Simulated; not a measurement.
## Structure optimisation: phosphorus, beta-Sn type

Computed with DFT, PBEsol, plane waves (420 eV) with PAW, scalar-relativistic. The PAW files were generated under PBE, with cores re-solved for the functional.

k-point mesh 13×13×9, Fermi-Dirac smearing 0.1 eV, no spin polarisation. Cell and atoms relax.

Starting structure:

```
CELL_PARAMETERS angstrom
-2.44617 2.44617 1.33561
2.44617 -2.44617 1.33561
2.44617 2.44617 -1.33561
ATOMIC_POSITIONS crystal
P 0.00000 0.00000 0.00000
P 0.75000 0.25000 0.50000
```

Q: The pressure at the start is -8.4 GPa. By how much does the volume change?

A: From 15.98 to 15.91 Å³ per atom, -0.4 %. The final cell has a = 2.581 Å, b = 7.347 Å, c = 3.358 Å.

The cell has left the beta-Sn structure type; it ends in Cmcm.

Q: How much energy does the relaxation gain?

A: 202.2 meV per atom.

Path of the relaxation (the plane waves are chosen anew near the end, which can shift the energy a little):

```tsv
step	E − E(final) (meV/atom)	V (Å³/atom)	P (GPa)	max force (eV/Å)
0	202.21	15.984	-8.42	0.008
1	160.51	14.782	-1.96	0.008
2	157.84	14.423	0.48	0.036
3	157.35	14.444	0.31	0.039
4	154.01	14.467	0.25	0.060
5	124.44	14.535	0.39	0.211
6	83.02	14.514	2.81	0.265
7	35.13	14.951	1.95	0.129
8	16.68	15.570	0.99	0.259
9	5.03	15.907	-0.11	0.013
10	4.84	15.820	0.06	0.002
11	4.83	15.829	-0.06	0.001
12	4.83	15.820	0.01	0.000
13	0.36	15.820	0.39	0.001
14	0.04	15.918	-0.01	0.001
15	0.03	15.914	0.00	0.000
16	0.00	15.914	0.00	0.000
```

The k-point mesh keeps fewer symmetry operations than the starting structure has, so the cell can leave it.

Time and hardware: the PBEsol relaxation behind this (2 atoms in its input) needed 69 s of wall time on 2 threads of Arm Neoverse V1. The host was shared, so the time is rough. The program was a development build.
